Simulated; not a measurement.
Theory: DFT PBE, scalar-relativistic, plane waves, PAW. All cells share a 420 eV cutoff and Γ-centred k meshes spaced about 0.3 Å⁻¹ or finer (0.25 for metals, 2π included). No spin polarisation.

These are static total energies at zero pressure.

Two forms of Si5P3 were relaxed alike.

A.

```xyz
8
Lattice="4.9972 0.0000 0.0000 0.0000 4.9972 0.0000 0.0000 0.0000 4.9972" Properties=species:S:1:pos:R:3 pbc="T T T"
Si    2.4986    0.0000    0.0000
Si    0.0000    2.4986    0.0000
Si    0.0000    0.0000    2.4986
Si    0.0000    0.0000    0.0000
Si    2.4986    2.4986    2.4986
P     0.0000    2.4986    2.4986
P     2.4986    0.0000    2.4986
P     2.4986    2.4986    0.0000
```

B.

```xyz
8
Lattice="5.3558 0.0000 0.0000 0.0000 5.3558 0.0000 0.0000 0.0000 5.3558" Properties=species:S:1:pos:R:3 pbc="T T T"
Si    0.0000    0.0000    0.0000
Si    3.9987    1.3571    3.9987
Si    1.3571    3.9987    3.9987
Si    3.9987    3.9987    1.3571
Si    1.3571    1.3571    1.3571
P     2.6779    2.6779    0.0000
P     2.6779    0.0000    2.6779
P     0.0000    2.6779    2.6779
```

Question: Which is lower in energy, and by how much?

Answer: A is lower, by 19 meV/atom. A has space group Pm-3m (No. 221), 15.6 Å³/atom and no gap on its mesh; B has Si and P ordered on diamond sites, space group P-43m (No. 215), 19.2 Å³/atom and no gap. Counting P atoms around Si (those within 1.25 times the shortest such distance or 1.15 times the sum of covalent radii, 1.27 where that leaves under three; the shortest distance is added where it exceeds 1.18 times the sum of covalent radii; a slash parts the counts of unlike sites), A has Si 4/6/12 from 3.5 Å and B has Si 3/12 from 3.8 Å. A holds Si–Si bonds in all directions (shortest 2.50 Å); B holds Si–Si units of three or more atoms (shortest 2.35 Å). The denser one is the lower, and pressure would at first widen the difference. Even the lower one lies +0.12 eV/atom against the reference forms of the elements (uncorrected), so neither is stable at this level. In A, Si on a site of symmetry 4/mmm is surrounded by 2 Si at 2.50 Å and 4 P at 2.50 Å; Si on a site of symmetry m-3m has 6 Si at 2.50 Å; P has 6 Si at 2.50 Å; 1 more site not described. In B, around Si on a site of symmetry -43m lie 4 Si at 2.35 Å; Si on a site of symmetry 3m is surrounded by 3 P at 2.31 Å and 1 Si at 2.35 Å; around P lie 4 Si at 2.31 Å. Both come from trial cells of a structure search, whose lowest cell (P-3m1, 22.5 Å³/atom) lies 200 meV/atom below the lower of the two.

The k mesh leaves some 4 meV/atom of noise in the energy of each metallic cell. In Pm-3m, P-43m an odd number of electrons in the primitive cell allows no gap without spin; a larger cell or a magnetic state could open one. Cells relaxed within their symmetry can be saddle points. Some candidate types were left out of the draw beforehand, so a known form may be missing.

Run times: 3 of the runs behind this (PBE cell relaxation; inputs of 8 to 16 atoms) needed 37 s to 6.4 min of wall time each, on one thread of Intel Xeon at 2.5 GHz (Skylake/Cascade Lake). Launch command: `dft run input.yaml --threads 1 --pin off --max-ram 2560MiB --backend cpu --events-out ev --progress --plain --runs-dir out`. The hosts were shared with other jobs. The program was a development build.
